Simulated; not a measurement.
Level of theory: DFT PBE, scalar-relativistic, plane waves, PAW. Settings: cutoff 420 eV, Γ-centred meshes spaced at most about 0.3 Å⁻¹, and about 0.25 Å⁻¹ or finer for metals (2π included), Gaussian smearing. No spin polarisation in the final relaxations.

All energies are static (0 K, no zero-point motion).

Two forms of Ca were relaxed alike.

A.

```cif
data_structure
_symmetry_space_group_name_H-M 'Fm-3m'
_symmetry_Int_Tables_number 225
_cell_length_a 5.5267
_cell_length_b 5.5267
_cell_length_c 5.5267
_cell_angle_alpha 90.000
_cell_angle_beta 90.000
_cell_angle_gamma 90.000
_cell_volume 168.81
loop_
_atom_site_label
_atom_site_type_symbol
_atom_site_symmetry_multiplicity
_atom_site_Wyckoff_symbol
_atom_site_fract_x
_atom_site_fract_y
_atom_site_fract_z
_atom_site_occupancy
Ca1 Ca 4 a 0.00000 0.00000 0.00000 1
```

B.

```cif
data_structure
_symmetry_space_group_name_H-M 'Fmmm'
_symmetry_Int_Tables_number 69
_cell_length_a 6.6954
_cell_length_b 7.0077
_cell_length_c 12.9456
_cell_angle_alpha 90.000
_cell_angle_beta 90.000
_cell_angle_gamma 90.000
_cell_volume 607.40
loop_
_atom_site_label
_atom_site_type_symbol
_atom_site_symmetry_multiplicity
_atom_site_Wyckoff_symbol
_atom_site_fract_x
_atom_site_fract_y
_atom_site_fract_z
_atom_site_occupancy
Ca1 Ca 4 b 0.50000 0.00000 0.00000 1
Ca2 Ca 8 c 0.00000 0.75000 0.25000 1
```

Task: Which form is favoured at zero pressure, and by what margin per atom?

Result: A is lower, by 0.48 eV/atom. A has the fcc type, space group Fm-3m (No. 225), 42.2 Å³/atom and no gap on its mesh; B has space group Fmmm (No. 69), 50.6 Å³/atom and no gap. Counting all near atoms (those within 1.25 times the shortest distance at each site; a slash parts the counts of unlike sites), A has Ca 12 and B has Ca 4/6. The denser one is the lower, and pressure would at first widen the difference. In A, Ca has 12 Ca at 3.91 Å. In B, Ca on a site of symmetry mmm is surrounded by 4 Ca at 3.68 Å; Ca on a site of symmetry 2/m has 6 Ca at 3.35–3.68 Å. Both come from invented guesses. The part of the Crystallography Open Database at hand lists Ca in space groups No. 194, 221, 225, 229; sharing a group (Fm-3m) doesn't make a cell the listed structure.

Cells relaxed within their symmetry can be saddle points. The Fm-3m cell of Ca came from shaking the Fmmm one.

Cost: of two of the runs behind this (PBE cell relaxation), the shorter took 1.8 min of wall time and the longer 2.2 min, on one thread of AMD EPYC 7R43 (Zen 3). Launch command: `dft run input.yaml --threads 1 --pin off --max-ram 2560MiB --backend cpu --events-out ev --progress --plain --runs-dir out`. The hosts were shared with other jobs. The program was a development build.
